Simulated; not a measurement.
**Energy ranking of RbS3 structures**

Theory: DFT PBE, scalar-relativistic, plane waves, PAW. All cells share a 420 eV cutoff and Γ-centred k meshes spaced at most about 0.3 Å⁻¹ (about 0.25 or finer for metals, 2π included). No spin polarisation.

Energies over the elements count from the elements' standard structures at the same level, with no fitted energy shifts.

All energies are static (0 K, no zero-point motion). Larger cells and other orderings weren't all tried, so the list isn't exhaustive. In I4/mmm, Fm-3m, Pm-3m an odd number of electrons in the primitive cell allows no gap without spin; a larger cell or a magnetic state could open one. A magnetic state wasn't ruled out in cells without spin, among them P6_3/mmc, I4/mmm, Fm-3m, Pm-3m. The reference form of S is held partly by dispersion forces, which this level lacks.

Invented guesses were relaxed alike, and ends that match in structure were merged. ΔE counts from the first row. Coordination counts S atoms around Rb (those within 1.25 times the shortest such distance or 1.15 times the sum of covalent radii; a plus sign parts nearer from farther groups). The ends were matched against large subsets of the Crystallography Open Database and the Materials Project, so a missing match doesn't prove that a structure is unreported.

| # | reached from | type and space group | atoms | Å³/atom | coordination | ΔE (meV/atom) | gap on mesh (eV) | in databases |
| --- | --- | --- | --- | --- | --- | --- | --- | --- |
| 1 | anti-Na3As type (P6_3/mmc) | anti-Na3As, P6_3/mmc (No. 194) | 8 | 32.5 | Rb 11 | 0 | 0.00 | no match |
| 2 | TiAl3 (D0_22) type (I4/mmm) | I4/mmm (No. 139) | 4 | 22.6 | Rb 4+8 | 310 | 0.00 | no match |
| 3 | BiF3 (D0_3) type (Fm-3m) | BiF3 (D0_3), Fm-3m (No. 225) | 4 | 22.9 | Rb 8+6 | 389 | 0.00 | no match |
| 4 | perovskite family, tilts a0a0a0 | ReO3, Pm-3m (No. 221) | 4 | 57.3 | Rb 6 | 1375 | 0.00 | no match |

The lowest: Space group P6_3/mmc (No. 194), hexagonal, a = 5.698 Å, c = 9.239 Å. Around Rb lie 9 S at 3.29–3.43 Å and 2 S at 3.65 Å; around S on a site of symmetry -6m2 lie 3 Rb at 3.29 Å and 6 S at 3.43 Å; S on a site of symmetry 3m has 1 S at 1.95 Å, 3 Rb at 3.43 Å, 3 S at 3.43 Å and 1 Rb at 3.65 Å. Its energy over the elements is +0.24 eV/atom. A positive value: parting into the elements would lower its energy. An observed structure of this formula, if there is one, may be missing.

```
Rb S
1.0
     5.69826    0.00000    0.00000
    -2.84913    4.93484    0.00000
     0.00000    0.00000    9.23874
Rb S
2 6
Direct
  0.33333 0.66667 0.25000
  0.66667 0.33333 0.75000
  0.00000 0.00000 0.25000
  0.00000 0.00000 0.75000
  0.33333 0.66667 0.64459
  0.66667 0.33333 0.14459
  0.33333 0.66667 0.85541
  0.66667 0.33333 0.35541
```

The second: Space group I4/mmm (No. 139), tetragonal, a = 4.232 Å, c = 10.099 Å. Around Rb lie 4 S at 2.99 Å and 8 S at 3.29 Å; S on a site of symmetry 4/mmm is surrounded by 4 Rb at 2.99 Å and 8 S at 3.29 Å; around S on a site of symmetry -4m2 lie 4 S at 2.99 Å, 4 Rb at 3.29 Å and 4 S at 3.29 Å. Counting S atoms around Rb, the first has Rb 11 and the second has Rb 4+8. The first holds S–S pairs (shortest 1.95 Å); in the second the shortest S–S distance is 2.99 Å. Cells relaxed within their symmetry can be saddle points.

```
Rb S
1.0
    -2.11621    2.11621    5.04959
     2.11621   -2.11621    5.04959
     2.11621    2.11621   -5.04959
Rb S
1 3
Direct
  0.00000 0.00000 0.00000
  0.50000 0.50000 0.00000
  0.25000 0.75000 0.50000
  0.75000 0.25000 0.50000
```

Some structure types and database cells were kept out of the candidates from the start, so a known form may be missing.
